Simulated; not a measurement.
Method: DFT PBE, scalar-relativistic, plane waves, PAW. Several structures of SiO from a search were relaxed, and the powder pattern of one of them was computed from 10° to 70° in 2θ (λ = 1.5406 Å).

Cu Kα1 powder pattern (kinematic, no thermal factors).
2θ (°) (relative intensity): 21.36 (38), 22.20 (100), 29.04 (5), 37.96 (28), 39.46 (9), 39.92 (22), 40.96 (26), 41.43 (6), 43.52 (4), 45.72 (8), 51.87 (14), 52.24 (31), 54.63 (8), 58.18 (15), 59.09 (3), 60.18 (8), 63.81 (7), 65.27 (5), 69.96 (5)

Problem. Which structure gives it?
A.

```cif
data_structure
_symmetry_space_group_name_H-M 'Imma'
_symmetry_Int_Tables_number 74
_cell_length_a 4.0515
_cell_length_b 5.3489
_cell_length_c 6.4009
_cell_angle_alpha 90.000
_cell_angle_beta 90.000
_cell_angle_gamma 90.000
_cell_volume 138.72
loop_
_atom_site_label
_atom_site_type_symbol
_atom_site_symmetry_multiplicity
_atom_site_Wyckoff_symbol
_atom_site_fract_x
_atom_site_fract_y
_atom_site_fract_z
_atom_site_occupancy
Si1 Si 4 e 0.00000 0.25000 0.34946 1
O1 O 4 b 0.00000 0.00000 0.50000 1
```

B.

```cif
data_structure
_symmetry_space_group_name_H-M 'Pnma'
_symmetry_Int_Tables_number 62
_cell_length_a 8.3123
_cell_length_b 2.5960
_cell_length_c 4.5634
_cell_angle_alpha 90.000
_cell_angle_beta 90.000
_cell_angle_gamma 90.000
_cell_volume 98.47
loop_
_atom_site_label
_atom_site_type_symbol
_atom_site_symmetry_multiplicity
_atom_site_Wyckoff_symbol
_atom_site_fract_x
_atom_site_fract_y
_atom_site_fract_z
_atom_site_occupancy
Si1 Si 4 c 0.62566 0.25000 0.55509 1
O1 O 4 c 0.76988 0.25000 0.86194 1
```

C.

```cif
data_structure
_symmetry_space_group_name_H-M 'P-4'
_symmetry_Int_Tables_number 81
_cell_length_a 4.3520
_cell_length_b 4.3520
_cell_length_c 6.7482
_cell_angle_alpha 90.000
_cell_angle_beta 90.000
_cell_angle_gamma 90.000
_cell_volume 127.81
loop_
_atom_site_label
_atom_site_type_symbol
_atom_site_symmetry_multiplicity
_atom_site_Wyckoff_symbol
_atom_site_fract_x
_atom_site_fract_y
_atom_site_fract_z
_atom_site_occupancy
Si1 Si 1 a 0.00000 0.00000 0.00000 1
Si2 Si 2 g 0.00000 0.50000 0.68890 1
Si3 Si 1 d 0.50000 0.50000 0.50000 1
O1 O 4 h 0.75169 0.85110 0.15214 1
```

Solution. B. Its strongest line, at 2θ = 22.20°, has d = λ/(2 sin θ) = 4.000 Å and is the (1 0 1) reflection of the conventional Pnma cell with a = 8.312 Å, b = 2.596 Å, c = 4.563 Å. The others have their strongest lines at 24.3° (P-4); 26.0° (Imma). In energy it lies 436 meV/atom above the lowest of those shown.

These are computed cells and needn't be stable.

Cost: 3 of the runs behind this (PBE cell relaxation; inputs of 4 to 8 atoms) took 76 s to 7.4 min of wall time each, on one thread of Arm Neoverse V2. Launch command: `dft run input.yaml --threads 1 --pin off --max-ram 2560MiB --backend cpu --events-out ev --progress --plain --runs-dir out`. The hosts were shared, so the times are rough. The program was a development build.
